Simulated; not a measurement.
Computed with DFT PBE, scalar-relativistic, plane waves, PAW. Settings: cutoff 420 eV, Γ-centred meshes spaced at most about 0.3 Å⁻¹, and about 0.25 Å⁻¹ or finer for metals (2π included), Gaussian smearing. No spin polarisation.

All energies are static (0 K, no zero-point motion).

Two relaxed structures of Cs5Yb:

A. Space group P6/mmm (No. 191), hexagonal, a = 9.466 Å, c = 8.839 Å. Around Cs on a site of symmetry -6m2 lie 9 Cs at 5.20–5.47 Å and 3 Yb at 5.47 Å; Cs on a site of symmetry mmm is surrounded by 4 Cs at 4.73 Å and 4 Cs at 5.20 Å; around Yb lie 6 Cs at 5.47 Å.

B. Space group F-43m (No. 216), cubic, a = 13.518 Å. Around Cs on a site of symmetry 3m lie 6 Cs at 4.75–4.81 Å, 3 Yb at 5.60 Å and 3 Cs at 5.61 Å; around Cs on a site of symmetry -43m lie 12 Cs at 5.61 Å and 4 Yb at 5.85 Å; Yb has 16 Cs at 5.60–5.85 Å.

Problem. Which is lower in energy, and by how much?

Solution. B is lower, by 53 meV/atom. A has the CaCu5 type, space group P6/mmm (No. 191), 114.3 Å³/atom and no gap on its mesh; B has space group F-43m (No. 216), 102.9 Å³/atom and no gap. Counting all near atoms (those within 1.25 times the shortest distance at each site; a plus sign parts nearer from farther groups; a slash parts the counts of unlike sites), A has Cs 8/12, Yb 6+12 and B has Cs 6+6/16, Yb 16. The denser one is the lower, and pressure would at first widen the difference. Even the lower one lies +0.22 eV/atom against the reference forms of the elements (uncorrected), so neither is stable at this level. Both come from invented guesses.

The 4f shell of Yb is treated without a Hubbard U. Cells relaxed within their symmetry can be saddle points.
